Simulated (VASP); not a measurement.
# VASP inputs for CaS (strained CsCl)

INCAR

```
ENCUT = 520
NSW = 0
ISMEAR = -1
IBRION = -1
LWAVE = .FALSE.
LCHARG = .FALSE.
PREC = Accurate
LREAL = .FALSE.
NBANDS = 15
NELM = 120
GGA = PE
SIGMA = 0.02
ISIF = 2
LASPH = .TRUE.
EDIFF = 1E-7
```

KPOINTS

```
KPOINTS created by Atomic Simulation Environment
0
Gamma
8 8 8
0 0 0
```

KPOINTS_OPT

```
special points
4
Reciprocal
0.0000000000 0.0000000000 0.0000000000 1
0.0000000000 0.5000000000 0.0000000000 1
0.5000000000 0.5000000000 0.0000000000 1
0.5000000000 0.5000000000 0.5000000000 1
```

POSCAR

```
Ca S
 1.0000000000000000
     3.6020325733999998    0.0000000000000000    0.0000000000000000
     0.0000000000000000    3.6020325733999998    0.0000000000000000
     0.0000000000000000    0.0000000000000000    3.4768654184000001
 Ca  S
   1   1
Cartesian
  0.0000000000000000  0.0000000000000000  0.0000000000000000
  1.8010162866999999  1.8010162866999999  1.7384327091999998
```

VASP ran with the recommended PBE PAW datasets (16 valence electrons in the cell).

Problem. What does this run give?

Solution. gap between bands v and c 1.06 eV; least direct gap 1.06 eV; pressure -3.1 GPa.

Band v is the last that the valence electrons fill when counted band by band, and c is the next. Levels in eV from the top of v:

```json
{"point": "Γ", "v−1": "-1.03", "v": "-0.62", "c": "1.36", "c+1": "1.37"}
{"point": "X", "v−1": "-1.24", "v": "-0.80", "c": "2.29", "c+1": "4.89"}
{"point": "M", "v−1": "-3.31", "v": "0.00", "c": "1.06", "c+1": "3.45"}
{"point": "R", "v−1": "-3.46", "v": "-3.46", "c": "4.49", "c+1": "4.49"}
```

Run time: the PBE single point behind this (2 atoms in its input) needed 18 s (wall time) on one MPI rank of Intel Xeon 6975P-C. Launch command: `mpirun -np 1 vasp_std`. The host was shared with other jobs, which can slow a run.
